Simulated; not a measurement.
The calculation used DFT PBE, scalar-relativistic, plane waves, PAW. All cells share a 420 eV cutoff and Γ-centred k meshes spaced at most about 0.3 Å⁻¹ (about 0.25 or finer for metals, 2π included). No spin polarisation in the final relaxations.

These are static total energies at zero pressure.

Compare these two cells of HgSe, each relaxed at this level.

A.

```cif
data_structure
_symmetry_space_group_name_H-M 'Pm-3m'
_symmetry_Int_Tables_number 221
_cell_length_a 5.5752
_cell_length_b 5.5752
_cell_length_c 5.5752
_cell_angle_alpha 90.000
_cell_angle_beta 90.000
_cell_angle_gamma 90.000
_cell_volume 173.29
loop_
_atom_site_label
_atom_site_type_symbol
_atom_site_symmetry_multiplicity
_atom_site_Wyckoff_symbol
_atom_site_fract_x
_atom_site_fract_y
_atom_site_fract_z
_atom_site_occupancy
Hg1 Hg 3 d 0.00000 0.50000 0.00000 1
Se1 Se 3 c 0.50000 0.00000 0.50000 1
```

B.

```cif
data_structure
_symmetry_space_group_name_H-M 'P6_3mc'
_symmetry_Int_Tables_number 186
_cell_length_a 4.4261
_cell_length_b 4.4261
_cell_length_c 7.2407
_cell_angle_alpha 90.000
_cell_angle_beta 90.000
_cell_angle_gamma 120.000
_cell_volume 122.84
loop_
_atom_site_label
_atom_site_type_symbol
_atom_site_symmetry_multiplicity
_atom_site_Wyckoff_symbol
_atom_site_fract_x
_atom_site_fract_y
_atom_site_fract_z
_atom_site_occupancy
Hg1 Hg 2 b 0.33333 0.66667 0.93795 1
Se1 Se 2 b 0.66667 0.33333 0.06205 1
```

Question: Which form is favoured at zero pressure, and by what margin per atom?

Answer: B is lower, by 0.41 eV/atom. A has space group Pm-3m (No. 221), 28.9 Å³/atom and no gap on its mesh; B has the wurtzite type, space group P6_3mc (No. 186), 30.7 Å³/atom and no gap. Counting Se atoms around Hg (those within 1.25 times the shortest such distance or 1.15 times the sum of covalent radii), A and B both have Hg 4. The lower one is the more open, so pressure narrows the difference. Both come from invented guesses. The part of the Crystallography Open Database at hand lists HgSe in space group No. 216, which no cell shown has.

Spin–orbit coupling, which can matter for Hg, is left out. Cells relaxed within their symmetry can be saddle points.

Of two of the runs behind this (PBE cell relaxation; inputs of 4 to 6 atoms), the shorter took 62 s of wall time and the longer 2.1 min, on one thread of Arm Neoverse V2. Launch command: `dft run input.yaml --threads 1 --pin off --max-ram 2560MiB --backend cpu --events-out ev --progress --plain --runs-dir out`. The hosts were shared, so the times are rough. The program was a development build.
